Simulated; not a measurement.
# GdNi (CrB type): bands and what follows from them, part 2 of 2

Aim: the bands of GdNi (CrB type) near the Fermi level, with what follows from them: the Fermi surface and transport coefficients.

DFT PBE+U (U_eff = 7 eV on Gd 4f), scalar-relativistic, plane waves, PAW. The steps go on from the part before.

## (3) States of the whole zone by energy, transport at constant relaxation time

Input file input.yaml:

```yaml
crystal:
  lattice:
    - [1.891026447, -5.1777114167, 0.0]
    - [1.891026447, 5.1777114167, 0.0]
    - [0.0, 0.0, 4.2109695826]
  atoms:
    - { symbol: Gd, position: [0.8603202468, 0.1396797532, 0.25], spin: 7.84 }
    - { symbol: Gd, position: [0.1396797532, 0.8603202468, 0.75], spin: 7.84 }
    - { symbol: Ni, position: [0.5710538436, 0.4289461564, 0.25], spin: -0.15 }
    - { symbol: Ni, position: [0.4289461564, 0.5710538436, 0.75], spin: -0.15 }
basis:
  ecutwfc: 420
  ecutrho_ratio: 4
kpoints:
  mp_grid: { grid: [8, 8, 8] }
hamiltonian:
  xc: pbe
  hubbard: { sites: [{ species: Gd, l: f, u_eff: 7.0 }] }
scf:
  occupations: { method: gaussian, width: 0.05 }
  lower_state_search: "off"
output:
  forces: true
  stress: true
  eigenvalues: true
  populations: true
  hubbard: { sites: [{ species: Gd, l: f }] }
  states_by_energy: { minimum_broadening: 0.05 }
magnetization:
  spin_polarized: true
checkpoint:
  read: start.run
  write: ck
  compress: false
  write_wavefunctions: false
  write_every: 100000
```

The run starts from a saved state of the same cell, the folder start.run.

Run with:

```
dft run input.yaml --threads 4 --pin off --max-ram 9216MiB --backend cpu --events-out ev --progress --plain --runs-dir out
```

The program printed:

```text
Warning: RAYON_NUM_THREADS=4 ignored (pool sized by the plan → 4); use --threads N
Gd: projections on atomic orbitals take those of the free atom [Kr 4d10] 4f7 5s2 5p6 5d1 6s2, of charge +0.00 (hamiltonian.pseudopotentials.projection_atoms); the dataset's partial waves leave at most 2.5e-4 of an orbital's norm unspanned inside its sphere
Ni: projections on atomic orbitals take those of the free atom [Ne] 3s2 3p6 3d8 4s2, of charge +0.00 (hamiltonian.pseudopotentials.projection_atoms); the dataset's partial waves leave at most 1.6e-6 of an orbital's norm unspanned inside its sphere
Engine: dft, aarch64-unknown-linux-gnu
Pseudopotentials: kind: paw
Pseudopotential: Gd, paw, valence charge 18, recommended cutoff 420 eV (normal), Gd.paw
Pseudopotential: Ni, paw, valence charge 18, recommended cutoff 420 eV (normal), Ni.paw
Functional definition: PBE
  parameter kappa = 0.804
  parameter beta = 0.06672455060314922
  exchange = pbe_x(kappa = kappa, mu = beta*pi^2/3)
  correlation = pbe_c(beta = beta)
Crystal: 4 atoms, lattice volume = 82.461 Å³
Basis set: ecut = 420 eV, 1625 PW (Γ), exchange–correlation on 80×80×60 points (8 copies of the dense FFT grid, shifted against one another)
Bands: 53, of which v1, the nominal top of the filled ones, is band 36 counted from 1 (35 counted from 0)
Symmetry: 8 space group operations
Space group: Cmcm (ITA 63), of the structure as read, at distance tolerance 4.4e-5 Å
Magnetic group: BNS 63.457 (UNI 555), of the structure as read, at distance tolerance 4.4e-5 Å
k-points: 105 of 512
Non-local potential: Gd, projectors of the file, l = 0: 3, l = 1: 2, l = 2: 2, l = 3: 3
Non-local potential: Ni, projectors of the file, l = 0: 3, l = 1: 2, l = 2: 3, l = 3: 1
PAW form: soft (Blöchl's): semilocal exchange-correlation on the pseudo side does not see the compensation charge
PAW one-centre angular grid: Gd, 590 points (default); XC on 64 Gauss nodes
PAW one-centre angular grid: Ni, 590 points (default); XC on 64 Gauss nodes
Initial density: read from a saved state, or passed on in memory by an earlier SCF of this step, an earlier step, the calling program or the single point that the run made first
Stability of the state it starts from, as read at its close in the collinear treatment: not read negative (Ritz values of 1 − χ₀K, real part plus size of imaginary part, from 1.5 to 10, by its mixing steps under the symmetry group of the SCF that read it); its run was given moments
Starting moments: Σ|m| = 15.98 μB on 4 of 4 sites; this step starts from the density that it was given
Initial wavefunctions: pseudopotential atomic-orbital guess
Functional: x = pbe(κ = 0.804, μ = 0.2195149727645171), c = pbe(β = 0.06672455060314922)
iter 1 solved again at ethr=2.42e-8 eV; its pass at ethr=3.10e-3 eV (dr2=1.74e-5 eV) is discarded
SCF iter   1: F=—  HF=-30345.174317 eV  |F-HF|=—  |Δ(HF+E_count)|=         —  Δρ=1.04e-6 (↑8.77e-7 ↓1.04e-6)  dr2=1.75e-9  dr2_m=1.56e-11  M=14.645 μB ∫|m|=15.244 μB  β_m=0.30  ethr=2.42e-8  ⟨swp⟩=4.0  Hψ=77027  notcnv=0
preconditioner: auto → Kerker (q_TF=auto, 2.667 Å⁻¹)  [metal: Δε(μ)=0.016 eV  Ē_g=11.654 eV  σ=0.050 eV  W_gap=0.17  n_scr=26 (ndim 8)  ℏωp=29.5 eV  f_vac=0.000  D(μ)=2.35/eV (n_scr^D=12)]
spin=Collinear: Kerker preconditioning applied to the charge; magnetization (m = ρ↑ − ρ↓) channel mixes plain (no charge-response kernel on spin).
SCF iter   2: F=-30345.174317 eV  HF=-30345.174317 eV  |F-HF|=9.40e-9  |Δ(HF+E_count)|=   1.41e-8  Δρ=2.10e-6 (↑2.10e-6 ↓1.78e-6)  dr2=9.19e-9  dr2_m=2.07e-11  M=14.645 μB ∫|m|=15.244 μB  ethr=2.42e-12  ⟨swp⟩=7.7  Hψ=45309  notcnv=0
SCF 1 converged in 2 iterations: F = -30345.174317 eV  dr2 = 9.19e-9
NSCF: frozen V_eff on 8 k-points
SCF converged after 2 iterations
Magnetization: 14.6455 μB (43.3227 up, 28.6773 down)
Absolute magnetization: 15.2436 μB (∫|ρ↑−ρ↓|, with the PAW one-centre terms)
Spin contamination: 0.0803 ħ² per cell (⟨S²⟩ above its minimum at these occupations)
Per-site moments (μB) at R_I (Å): [(7.129346249108865, 1.1911277888712728), (7.129346249108865, 1.1911277888712728), (-0.13609602407988025, 1.0596216284383186), (-0.13609602407988025, 1.0596216284383186)]
Free energy (F): -30345.174317 eV
Harris-Foulkes:  -30345.174317 eV  (|F-HF|=9.40e-9)
Internal energy: -30345.171383 eV  (E = F + TS)
E sigma→0 (E₀):  -30345.172850 eV
Entropy (-TS):   -0.002934 eV (-0.733 meV/atom)
Fermi energy:    14.701460 eV
--- Per-component energies (eV) ---
  E_band       = -711.434567
  E_kinetic    = 1380.590212
  E_local      = -12522.285462  (includes V_loc(G=0)·N_el)
  E_nonlocal   = 1845.708954
  E_hartree    = 5313.015036
  E_xc         = -638.474533
  E_vxc        = -727.403779  (∫ρ·V_xc dr)
  E_hubbard    = 0.148281  (on-site DFT+U / exact-exchange correction)
  E_vhub       = -48.805867  (the Hubbard potential's part of the band-sum identity)
  E_paw        = -16160.366088  (= ΣΔE_a)
  E_vpaw       = -1265.280909  (= ΣTr[D̂ρ^β])
  E_aug_tail   = 0.001014  (compensation charges beyond the density's cutoff)
  E_ewald      = -9563.508797
  E_smearing   = -0.002934  (= −TS)
  E_closure    = 0.000000  (closes the sum)
  Σ components = -30345.174317   (vs F -30345.174317, Δ=0.00e0)
--- Forces (eV/Å), atoms counted from 1 ---
  atom   1  Gd    -0.00000000    -0.00027663     0.00000000
  atom   2  Gd     0.00000000     0.00027663     0.00000000
  atom   3  Ni     0.00000000     0.01024646     0.00000000
  atom   4  Ni    -0.00000000    -0.01024646     0.00000000
  max |Σ_I F_I| component: 6.94e-18 eV/Å
--- Stress (GPa, compression-positive) ---
        0.916954      -0.000000       0.000000
       -0.000000       0.862827      -0.000000
        0.000000      -0.000000       0.958946
  P = ⅓ Tr σ = 0.9129 GPa (9.129 kbar)
--- Band table (eV; the first three rows and the last of 210) ---
  k-point 0 ↑: bands = ["-88.0986", "-88.0912", "-48.5291", "-48.5241", "-48.5021", "-48.4963", "-48.4886", "-48.4761", "-30.4889", "-30.4285", "-8.1274", "-7.9648", "-7.7731", "-7.6803", "-7.6724", "-7.6487", "6.2714", "6.2940", "6.2946", "6.2952", "6.3014", "6.3039", "6.3139", "6.3247", "6.3385", "6.3410", "6.3435", "6.3485", "6.3555", "6.3600", "8.2819", "11.3510", "11.7977", "12.1227", "12.2394", "12.5026", "12.9725", "13.3289", "13.4155", "13.4363", "13.4889", "13.6941", "15.4919", "15.5605", "15.5690", "16.4328", "16.6217", "16.8679", "17.7843", "18.1252", "18.9482", "19.3556", "19.7751"]
  k-point 1 ↑: bands = ["-88.0983", "-88.0915", "-48.5296", "-48.5247", "-48.5004", "-48.4960", "-48.4889", "-48.4767", "-30.4862", "-30.4305", "-8.1089", "-7.9680", "-7.7691", "-7.6983", "-7.6833", "-7.6659", "6.2755", "6.2784", "6.2903", "6.3000", "6.3013", "6.3114", "6.3163", "6.3257", "6.3283", "6.3438", "6.3447", "6.3543", "6.3582", "6.3602", "8.4681", "11.4068", "11.7449", "12.1977", "12.4490", "12.5355", "12.9075", "13.2161", "13.4115", "13.4543", "13.5175", "13.7034", "15.2249", "15.5672", "15.6028", "16.1715", "16.3575", "16.7774", "17.6183", "18.6011", "18.9440", "19.2669", "19.9590"]
  k-point 2 ↑: bands = ["-88.0975", "-88.0923", "-48.5303", "-48.5263", "-48.4963", "-48.4951", "-48.4897", "-48.4785", "-30.4787", "-30.4361", "-8.0566", "-7.9711", "-7.7645", "-7.7580", "-7.7152", "-7.6923", "6.2653", "6.2745", "6.2950", "6.2961", "6.2976", "6.3123", "6.3236", "6.3251", "6.3347", "6.3392", "6.3436", "6.3456", "6.3699", "6.3712", "9.0002", "11.4743", "11.7411", "12.3758", "12.6336", "12.8115", "12.8249", "12.8379", "13.3535", "13.6502", "13.6781", "13.6806", "14.5840", "15.4575", "15.5421", "15.6639", "16.1130", "16.4700", "17.6048", "18.8957", "19.2259", "19.2909", "20.4101"]
  k-point 104 ↓: bands = ["-88.2801", "-88.2801", "-48.7155", "-48.7155", "-48.6733", "-48.6733", "-48.6622", "-48.6622", "-27.2984", "-27.2984", "-5.9114", "-5.9114", "-5.3733", "-5.3733", "-5.2775", "-5.2775", "11.6800", "11.6800", "12.3380", "12.3380", "12.5936", "12.5936", "12.6320", "12.6320", "13.1434", "13.1434", "13.3513", "13.3513", "14.5092", "14.5092", "17.0739", "17.0739", "17.1707", "17.1707", "18.3274", "18.3274", "18.3940", "18.3940", "18.5422", "18.5422", "18.6689", "18.6689", "18.6997", "18.6997", "18.7261", "18.7261", "18.8207", "18.8207", "19.1294", "19.1294", "19.4004", "19.4004", "20.9236"]
Occupation matrices written to <dir>
--- Löwdin populations: 4 sites ---
  site symbol       q [e]    m [muB]
     0     Gd     18.0587     7.4511
     1     Gd     18.0587     7.4511
     2     Ni     17.7714    -0.1567
     3     Ni     17.7714    -0.1567
  spilling = 0.004720 (of n_electrons = 72.000000)
--- Occupation matrices: 2 shells (run DFT+U table (all-electron-ortho-atomic); ε = 2.27e-5) ---
  Gd0 f_4F: site group C2v (mm2)
  Gd0 f_4F up     Tr n = 6.9967  λ = 0.999 1.000 1.000 1.000 1.000 1.000 1.000  [xz2 0.70 B1(1.00) | 5× yz2 0.20 A1(0.40) | z3 0.96 B2(1.00)]
  Gd0 f_4F dn     Tr n = 0.0179  λ = 0.002 0.002 0.002 0.003 0.003 0.003 0.003  [yz2 0.65 A1(1.00) | z3 0.82 B2(1.00) | x(x2-3y2) 0.56 B1(1.00) | xyz 1.00 A2(1.00) | y(3x2-y2) 0.65 A1(1.00) | xz2 0.56 B1(1.00) | z(x2-y2) 0.82 B2(1.00)]
  Gd1 f_4F: site group C2v (mm2)
  Gd1 f_4F up     Tr n = 6.9967  λ = 0.999 1.000 1.000 1.000 1.000 1.000 1.000  [xz2 0.70 B1(1.00) | 5× yz2 0.20 A1(0.40) | z3 0.96 B2(1.00)]
  Gd1 f_4F dn     Tr n = 0.0179  λ = 0.002 0.002 0.002 0.003 0.003 0.003 0.003  [yz2 0.65 A1(1.00) | z3 0.82 B2(1.00) | x(x2-3y2) 0.56 B1(1.00) | xyz 1.00 A2(1.00) | y(3x2-y2) 0.65 A1(1.00) | xz2 0.56 B1(1.00) | z(x2-y2) 0.82 B2(1.00)]
  Tr n, λ and their labels are of the run-group-symmetrised matrices; stabiliser: 8 of 16 elements of G0×{1,Θ} (closed), max defect 2.9e-15 at τ = 4.8e-6
```

Wall time 23 min (4 threads of Arm Neoverse V1, shared host); peak memory 2 GiB.

In short: volume 20.615 Å³/atom, pressure 0.91 GPa, metallic, spin moments in the atoms' spheres Gd 7.13; Ni -0.14 μB.

A script then sums the file of states by energy over Fermi windows, for rigid-band transport at a constant relaxation time τ. Negative carriers are holes, and the chemical potential counts from the run's Fermi level:

| T (K) | electrons added (10¹⁹ cm⁻³) | chemical potential (eV) | σ/τ xx (10²⁰/Ω m s) | Seebeck xx (μV/K) | Seebeck zz (μV/K) | Lorenz xx (10⁻⁸ V²/K²) |
| --- | --- | --- | --- | --- | --- | --- |
| 600 | 0 | -0.005 | 3.82 | -4 | -1 | 2.45 |
| 600 | 1 | -0.005 | 3.82 | -4 | -1 | 2.45 |
| 600 | -1 | -0.005 | 3.82 | -4 | -1 | 2.45 |
| 600 | 10 | -0.002 | 3.82 | -4 | 0 | 2.45 |
| 600 | -10 | -0.008 | 3.82 | -4 | -1 | 2.44 |
| 600 | 100 | 0.021 | 3.84 | -4 | 0 | 2.47 |
| 600 | -100 | -0.032 | 3.8 | -4 | -2 | 2.42 |
| 900 | 0 | -0.006 | 3.82 | -8 | -2 | 2.37 |
| 900 | 1 | -0.006 | 3.82 | -8 | -2 | 2.37 |
| 900 | -1 | -0.007 | 3.82 | -8 | -2 | 2.37 |
| 900 | 10 | -0.004 | 3.82 | -8 | -2 | 2.37 |
| 900 | -10 | -0.009 | 3.81 | -8 | -2 | 2.36 |
| 900 | 100 | 0.020 | 3.85 | -8 | 0 | 2.38 |
| 900 | -100 | -0.033 | 3.78 | -9 | -4 | 2.35 |

## (4) Summary of results

This closing draws on all 2 parts.

```
                               quantity                                             value
       Fermi-surface area, spins summed                                         23.57 Å⁻²
resistivity × mean free path, xx and zz                           1.31, 0.98 × 10⁻¹⁵ Ω m²
                  largest S²σ/τ along x  at 900 K with 100 × 10¹⁹ cm⁻³ holes, S = -9 μV/K
```

In words: On the fine mesh the Fermi surface has sheets from 5 bands. Among the cases computed, S²σ/τ along x is largest at 900 K for hole doping of 100 × 10¹⁹ cm⁻³. That is the edge of the range tried, not a located peak. The bands are those of the fully ordered magnet at every temperature, also above its ordering point. With a Hubbard U or exact exchange the result depends on the state in which the open shell ends, and a lower one can't be excluded. Spin–orbit coupling is left out, though the cell holds Gd; it splits the 4f levels.
